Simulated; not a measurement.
These are results of DFT PBE, scalar-relativistic, plane waves, PAW, not measurements. Settings: cutoff 420 eV, Γ-centred meshes spaced at most about 0.3 Å⁻¹, and about 0.25 Å⁻¹ or finer for metals (2π included), Gaussian smearing. Collinear spin in cells that started with moments and kept them past the coarse steps, no spin elsewhere.

These are static total energies at zero pressure.

Two relaxed structures of ReB6:

1. (site moments Re 3.3 μB)

```
CELL_PARAMETERS angstrom
4.10015 0.00000 0.00000
0.00000 4.10015 0.00000
0.00000 0.00000 4.10015
ATOMIC_POSITIONS crystal
Re 0.50000 0.50000 0.50000
B 0.00000 0.00000 0.30198
B 0.00000 0.00000 0.69802
B 0.30198 0.00000 0.00000
B 0.69802 0.00000 0.00000
B 0.00000 0.30198 0.00000
B 0.00000 0.69802 0.00000
```

2. (no spin)

```
CELL_PARAMETERS angstrom
3.93153 0.00000 0.00000
0.00000 3.93153 0.00000
0.00000 0.00000 3.93153
ATOMIC_POSITIONS crystal
Re 0.50000 0.50000 0.50000
B 0.77069 0.50000 0.00000
B 0.22931 0.50000 0.00000
B 0.00000 0.77069 0.50000
B 0.00000 0.22931 0.50000
B 0.50000 0.00000 0.77069
B 0.50000 0.00000 0.22931
```

Question: Which would you expect to be lower, and how large is the difference?

Answer: Cell 2 is lower, by 115 meV/atom. Cell 1 has space group Pm-3m (No. 221), 9.8 Å³/atom and no gap on its mesh; cell 2 has space group Pm-3 (No. 200), 8.7 Å³/atom and no gap. Counting B atoms around Re (those within 1.25 times the shortest such distance or 1.15 times the sum of covalent radii, 1.27 where that leaves under three; the shortest distance is added where it exceeds 1.18 times the sum of covalent radii), cell 1 has Re 24 from 3.0 Å and cell 2 has Re 12. Cell 1 holds B–B bonds in all directions (shortest 1.62 Å); cell 2 holds B–B pairs (shortest 1.80 Å). Their magnetic states differ too. The denser one is the lower, and pressure would at first widen the difference. Even the lower one lies +0.83 eV/atom against the reference forms of the elements (uncorrected), so neither is stable at this level. Both come from invented guesses.

Spin–orbit coupling, which can matter for Re, is left out. Another magnetic order may lie lower. Cells relaxed within their symmetry can be saddle points.

Timing: of two of the runs behind this (PBE cell relaxation; inputs of 7 atoms), the shorter took 77 s of wall time and the longer 4.4 min, on one thread of Intel Xeon at 2.5 GHz (Skylake/Cascade Lake). Launch command: `dft run input.yaml --threads 1 --pin off --max-ram 2560MiB --backend cpu --events-out ev --progress --plain --runs-dir out`. The hosts were shared, and the program was a development build.
